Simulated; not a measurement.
Level of theory: DFT PBE, scalar-relativistic, plane waves, PAW. Settings: cutoff 420 eV, Γ-centred meshes spaced at most about 0.3 Å⁻¹, and about 0.25 Å⁻¹ or finer for metals (2π included), Gaussian smearing. Spin is collinear.

All energies are static (0 K, no zero-point motion).

Compare these two cells of ZrTiS3, each relaxed at this level.

A. (parallel moments up to 1.0 μB)

```cif
data_structure
_symmetry_space_group_name_H-M 'Pm-3m'
_symmetry_Int_Tables_number 221
_cell_length_a 4.6234
_cell_length_b 4.6234
_cell_length_c 4.6234
_cell_angle_alpha 90.000
_cell_angle_beta 90.000
_cell_angle_gamma 90.000
_cell_volume 98.83
loop_
_atom_site_label
_atom_site_type_symbol
_atom_site_symmetry_multiplicity
_atom_site_Wyckoff_symbol
_atom_site_fract_x
_atom_site_fract_y
_atom_site_fract_z
_atom_site_occupancy
Ti1 Ti 1 b 0.50000 0.50000 0.50000 1
Zr1 Zr 1 a 0.00000 0.00000 0.00000 1
S1 S 3 c 0.00000 0.50000 0.50000 1
```

B. (parallel moments up to 1.9 μB)

```cif
data_structure
_symmetry_space_group_name_H-M 'Pm-3m'
_symmetry_Int_Tables_number 221
_cell_length_a 4.9378
_cell_length_b 4.9378
_cell_length_c 4.9378
_cell_angle_alpha 90.000
_cell_angle_beta 90.000
_cell_angle_gamma 90.000
_cell_volume 120.39
loop_
_atom_site_label
_atom_site_type_symbol
_atom_site_symmetry_multiplicity
_atom_site_Wyckoff_symbol
_atom_site_fract_x
_atom_site_fract_y
_atom_site_fract_z
_atom_site_occupancy
Zr1 Zr 1 b 0.50000 0.50000 0.50000 1
Ti1 Ti 1 a 0.00000 0.00000 0.00000 1
S1 S 3 c 0.50000 0.50000 0.00000 1
```

Task: Which arrangement of the elements on these sites is preferred, and by what margin?

Result: A is lower, by 120 meV/atom. The two share one framework of sites and differ in which element sits where. A has the cubic perovskite type, space group Pm-3m (No. 221), 19.8 Å³/atom and no gap on its mesh; B has the cubic perovskite type, space group Pm-3m (No. 221), 24.1 Å³/atom and no gap. Counting S atoms around Ti and Zr (those within 1.25 times the shortest such distance or 1.15 times the sum of covalent radii; the shortest distance is added where it is long for a bond), A has Zr 12, Ti 6 and B has Zr 6, Ti 12 from 3.5 Å. The denser one is the lower, and pressure would at first widen the difference. Both come from invented guesses. The lowest form computed isn't among them: it has space group Ama2 (No. 40), 18.0 Å³/atom and lies 0.66 eV/atom below the best shown.

The magnetic state reached may not be the lowest.
